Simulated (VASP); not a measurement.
# Nb₃Sn: Mössbauer parameters, 4 variants

Nb₃Sn, P4_2/mmc (no. 131), 8 atoms in the cell. PBE, Moessbauer parameters; PAW potentials Sn_d, Nb_sv (PBE set).

| Cell | Quadrupole splitting of Sn (mm/s) | Time (s) |
|---|---|---|
| strain = -0.02 | 0.195 | 91 |
| strain = -0.01 | 0.095 | 93 |
| strain = 0.01 | -0.092 | 97 |
| strain = 0.02 | -0.183 | 95 |

Limits: The strain is along z alone, with the lattice in the plane and the fractional coordinates held.

## Input of the first row

INCAR:
```
  ALGO = Normal
  EDIFF = 1E-7
  ENCUT = 450
  GGA = PE
  ISMEAR = 1
  KPAR = 4
  LASPH = T
  LCHARG = F
  LEFG = T
  LREAL = F
  LWAVE = F
  NELM = 120
  PREC = Accurate
  QUAD_EFG = -132 -320
  SIGMA = 0.1
```

KPOINTS:
```
k-points
0
Gamma
  6 6 6
```

POSCAR:
```
Nb3Sn
1.0
    5.2821000000      0.0000000000      0.0000000000
    0.0000000000      5.2821000000      0.0000000000
    0.0000000000      0.0000000000      5.1764580000
Sn Nb
2 6
Direct
    0.5000000000      0.5000000000      0.5000000000
    0.0000000000      0.0000000000      0.0000000000
    0.0000000000      0.5000000000      0.2500000000
    0.0000000000      0.5000000000      0.7500000000
    0.5000000000      0.2500000000      0.0000000000
    0.7500000000      0.0000000000      0.5000000000
    0.5000000000      0.7500000000      0.0000000000
    0.2500000000      0.0000000000      0.5000000000
```

Commands:
```
cat potpaw_PBE.64/Sn_d/POTCAR potpaw_PBE.64/Nb_sv/POTCAR > POTCAR
mpirun -np 4 vasp_std > vasp.out
```

VASP 6.6.1 took 91 s on 4 cores (Intel Xeon Platinum 8259CL @ 2.50GHz (Skylake/Cascade Lake)), a shared host.
